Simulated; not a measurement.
# GdPd3 (AuCu3 type): a single-point run

Aim: a sound single-point run of GdPd3 (AuCu3 type). The structure is shown as the input types it.

Program: an electronic-structure code. Level of theory: DFT PBE+U, scalar-relativistic, plane waves, PAW. These are calculated values, not measurements.

1 further run of the same task is left out (set aside as unsound or not needed).

### Step 1. The structure to begin with

It takes space group Pm-3m (No. 221, cubic). The conventional cell has a = 4.080 Å, b = 4.080 Å, c = 4.080 Å, α = 90.00°, β = 90.00°, γ = 90.00°. Gd (site symmetry m-3m) is surrounded by 12 Pd at 2.88 Å. Around Pd (site symmetry 4/mmm) lie 4 Gd at 2.88 Å and 8 Pd at 2.88 Å.

Structure file:

```
Gd Pd
1.0
     4.08000    0.00000    0.00000
     0.00000    4.08000    0.00000
     0.00000    0.00000    4.08000
Gd Pd
1 3
Direct
  0.00000 0.00000 0.00000
  0.00000 0.50000 0.50000
  0.50000 0.50000 0.00000
  0.50000 0.00000 0.50000
```

### Step 2. Input and run

input.yaml

```yaml
crystal:
  lattice:
    - [4.0799977573, 0.0, 0.0]
    - [0.0, 4.0799977573, 0.0]
    - [0.0, 0.0, 4.0799977573]
  atoms:
    - { symbol: Gd, position: [0.0, 0.0, 0.0], spin: 7.0 }
    - { symbol: Pd, position: [0.0, 0.5, 0.5] }
    - { symbol: Pd, position: [0.5, 0.5, 0.0] }
    - { symbol: Pd, position: [0.5, 0.0, 0.5] }
basis:
  ecutwfc: 420
  ecutrho_ratio: 4
kpoints:
  mp_grid: { grid: [8, 8, 8] }
hamiltonian:
  xc: pbe
  hubbard: { sites: [{ species: Gd, l: f, u_eff: 6.0 }] }
scf:
  occupations: { method: gaussian, width: 0.05 }
  max_iter: 80
output:
  forces: true
  stress: true
magnetization:
  spin-polarized: true
```

The run is started by

```
> dft run input.yaml --threads 4 --pin off --max-ram 6144MiB --backend cpu --events-out ev --progress --plain --runs-dir out
```

Log:

```text
Error: YAML parse error: error: line 26 column 3: unknown field `spin-polarized`, expected one of spin_polarized, noncollinear, spin_orbit, initial_magnetization, per_species, retry_lost_moments, magnetic_field, spin_locking, spin_spiral
  --> <input>:26:3
   |
24 |   stress: true
25 | magnetization:
26 |   spin-polarized: true
   |   ^ unknown field `spin-polarized`, expected one of spin_polarized, noncollinear, spin_orbit, initial_magnetization, per_species, retry_lost_moments, magnetic_field, spin_locking, spin_spiral
```

Run time: 0.02 s. Hardware: 4 threads of Arm Neoverse V2, shared host; peak memory 0.023 GiB.

### Step 3. What went wrong

The program refused the input before any cycle. Its message: «line 26 column 3: unknown field `spin-polarized`, expected one of spin_polarized, noncollinear, spin_orbit, initial_magnetization, ...»

Look at the input: magnetization.spin-polarized is true. A key is misspelt, and the program accepts no key that it doesn't know.

The cure: spell the key as the program lists it.

### Step 4. Second try

Other changes include scf.max_iter, scf.lower_state_search, output requests, the start file.

Changes to input.yaml since step 2:

```diff
@@ -20,3 +20,3 @@
   occupations: { method: gaussian, width: 0.05 }
-  max_iter: 80
+  lower_state_search: "off"
 output:
@@ -24,3 +24,12 @@
   stress: true
+  eigenvalues: true
+  populations: true
+  hubbard: { sites: [{ species: Gd, l: f }] }
 magnetization:
-  spin-polarized: true
+  spin_polarized: true
+checkpoint:
+  read: start.run
+  write: ck
+  compress: false
+  write_wavefunctions: false
+  write_every: 100000
```

The run is started by

```
> dft run input.yaml --threads 4 --pin off --max-ram 6144MiB --backend cpu --events-out ev --progress --plain --runs-dir out
```

Excerpt of the output:

```text
[...]
Basis set: ecut = 420 eV, 1357 PW (Γ), exchange–correlation on 60×60×60 points (8 copies of the dense FFT grid, shifted against one another)
[...]
Magnetic group: BNS 221.92 (UNI 1594), of the structure as read, at distance tolerance 4.1e-5 Å
k-points: 35 of 512
[...]
SCF iter   1: F=—  HF=-30253.847500 eV  |F-HF|=—  |Δ(HF+E_count)|=         —  Δρ=2.10e-3 (↑2.10e-3 ↓1.60e-3)  dr2=4.67e-3  dr2_m=4.36e-4  M=7.000 μB ∫|m|=7.258 μB  β_m=0.30  ethr=6.51e-6  ⟨swp⟩=2.2  Hψ=18778  notcnv=0
preconditioner: auto → Resta (q_TF=auto, 2.755 Å⁻¹)  ε∞=9.7  [insulator: Δε(μ)=0.071 eV  Ē_g=10.366 eV  σ=0.050 eV  W_gap=0.61  n_scr=26 (ndim 8)  ℏωp=30.6 eV  f_vac=0.000  D(μ)=1.31/eV (n_scr^D=6)  ε∞_Penn≈9.7]
[...]
SCF iter   2: F=—  HF=-30253.847311 eV  |F-HF|=—  |Δ(HF+E_count)|=   1.88e-4  Δρ=1.37e-3 (↑1.37e-3 ↓9.98e-4)  dr2=1.57e-3  dr2_m=2.35e-4  M=6.997 μB ∫|m|=7.251 μB  β_m=0.48  ethr=6.49e-6  ⟨swp⟩=1.1  Hψ=3367  notcnv=0
[...]
SCF iter   5: F=—  HF=-30253.847580 eV  |F-HF|=—  |Δ(HF+E_count)|=   7.56e-7  Δρ=7.15e-5 (↑7.15e-5 ↓5.20e-5)  dr2=3.97e-6  dr2_m=1.14e-6  M=6.994 μB ∫|m|=7.228 μB  β_m=0.71  ethr=3.79e-8  ⟨swp⟩=2.0  Hψ=4760  notcnv=0
SCF iter   6: F=-30253.847579 eV  HF=-30253.847579 eV  |F-HF|=8.64e-8  |Δ(HF+E_count)|=   1.00e-6  Δρ=1.07e-5 (↑1.07e-5 ↓1.06e-5)  dr2=8.19e-8  dr2_m=4.16e-8  M=6.994 μB ∫|m|=7.227 μB  ethr=1.39e-10  ⟨swp⟩=4.7  Hψ=15817  notcnv=0
[...]
SCF converged after 6 iterations
Magnetization: 6.9939 μB (39.4969 up, 32.5031 down)
[...]
Free energy (F): -30253.847579 eV
[...]
E sigma→0 (E₀):  -30253.846838 eV
[...]
Fermi energy:    18.820785 eV
[...]
  P = ⅓ Tr σ = 7.5773 GPa (75.773 kbar)
[...]
```

It took 3.5 s on 4 threads of Arm Neoverse V2, shared host; peak memory 0.57 GiB.

### Step 5. What came out

| quantity | value |
| --- | --- |
| first try | refused |
| cause | a misspelt key |
| second try | converged, 6 SCF cycles |
| energy (zero set by the potentials) | -30253.8476 eV |
| pressure | 7.58 GPa |
| gap on the mesh | none (metal on this mesh) |
| absolute moment | 7.23 μB |
| largest force | 0.000 eV/Å |

What this shows: The mended input goes through in 6 SCF cycles.
